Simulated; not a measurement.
Computed with an electronic-structure code, DFT PBE, scalar-relativistic, plane waves, PAW. Settings: cutoff 420 eV, Γ-centred meshes spaced at most about 0.3 Å⁻¹ (2π included), Gaussian smearing. No spin polarisation.

Temperature and zero-point effects are left out.

Question: Order these relaxed structures of Mg₂Zn₃S₅ by energy, lowest first, with the energy over the lowest of them.
A.

```
Mg Zn S
1.0
     1.82484    1.05357   14.86122
    -1.82484    1.05357   14.86122
     0.00000   -2.10715   14.86122
Mg Zn S
2 3 5
Direct
  0.40027 0.40027 0.40027
  0.59973 0.59973 0.59973
  0.00000 0.00000 0.00000
  0.80043 0.80043 0.80043
  0.19957 0.19957 0.19957
  0.69919 0.69919 0.69919
  0.10132 0.10132 0.10132
  0.50000 0.50000 0.50000
  0.89868 0.89868 0.89868
  0.30081 0.30081 0.30081
```

B.

```
Mg Zn S
1.0
    -1.95809    1.95809   13.89960
     1.95809   -1.95809   13.89960
     1.95809    1.95809  -13.89960
Mg Zn S
2 3 5
Cartesian
  0.0000 0.0000 16.7082
  0.0000 0.0000 11.0910
  0.0000 0.0000 5.6161
  0.0000 0.0000 22.1831
  0.0000 0.0000 0.0000
  1.9581 0.0000 6.9498
  0.0000 1.9581 9.6199
  1.9581 0.0000 12.5617
  1.9581 0.0000 1.3379
  0.0000 1.9581 4.2797
```

Answer: B (0 meV/atom), A (188 meV/atom). Forms: B I-4m2; A R-3m. Counting S atoms around Mg and Zn (those within 1.25 times the shortest such distance or 1.15 times the sum of covalent radii, 1.27 where that leaves under three): B has Mg 4, Zn 4; A has Mg 6, Zn 6. Both come from invented guesses. Shaken at random and relaxed again, B came back.

Cells without such a test can be saddle points. Some types were kept out of the candidates beforehand, so the set may lack a known form.
